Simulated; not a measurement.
**Structure relaxation of YC2**

Theory: DFT PBE, scalar-relativistic, plane waves, PAW. Cutoff 420 eV, Γ-centred k mesh, Gaussian smearing, no spin polarisation in the final step.

YC2 was placed on the rutile structure type (P4_2/mnm, No. 136), with Y in place of Ti, C in place of O, at a guessed volume.

```
Y C
1.0
     5.11439    0.00000    0.00000
     0.00000    5.11439    0.00000
     0.00000    0.00000    3.29418
Y C
2 4
Direct
  0.00000 0.00000 0.00000
  0.50000 0.50000 0.50000
  0.30600 0.30600 0.00000
  0.19400 0.80600 0.50000
  0.69400 0.69400 0.00000
  0.80600 0.19400 0.50000
```

Steps on the 4×4×6 mesh (6 atoms). 12 of 18 steps are shown, and the free energy counts from the last. Trial steps that were taken back and renewals of the plane-wave basis can be among the rows.

```
step  ΔF (meV/atom) V (Å³/atom) P (GPa) largest force component (eV/Å)
   1         2757.4        14.36    29.67                           0.575
   3         2429.2        16.81     7.31                           0.095
   4         2359.8        17.07     4.41                           0.434
   6         2105.2        17.29    -2.37                           1.501
   7         1780.3        16.99    -5.48                           2.685
   9          395.5        15.59    11.15                           3.699
  10          253.5        15.53    -4.46                           2.012
  12          170.1        14.84    -0.62                           0.011
  13          169.8        14.77     0.01                           0.007
  15            3.6        15.16     1.50                           0.057
  16            2.1        15.51    -0.99                           0.027
  18            0.0        15.35     0.20                           0.016
```

A final relaxation ran on a 10×10×8 mesh. The relaxed crystal, P4_2/mnm (No. 136):

```
Y C
1.0
     4.28625    0.00000    0.00000
     0.00000    4.28625    0.00000
     0.00000    0.00000    5.01923
Y C
2 4
Direct
  0.00000 0.00000 0.00000
  0.50000 0.50000 0.50000
  0.39385 0.39385 0.00000
  0.10615 0.89385 0.50000
  0.60615 0.60615 0.00000
  0.89385 0.10615 0.50000
```

For YC2, the volume per atom is 15.37 Å³. The density is 4.07 g/cm³, the energy over the elements is -0.09 eV/atom and the gap on the 10×10×8 mesh is 0 eV (a metal).

The zero of energy is the elements' standard structures at the same level; no fitted shifts are applied.

The final run used a 10×10×8 mesh on its 6-atom cell and 0.10 eV smearing. For metals, differences of a few meV/atom aren't resolved.

Symmetry constrained the relaxation, so the result can be a saddle point.

Cost: 3 runs of about 1.8 core-minutes in all, on Arm Neoverse V2 (shared hosts).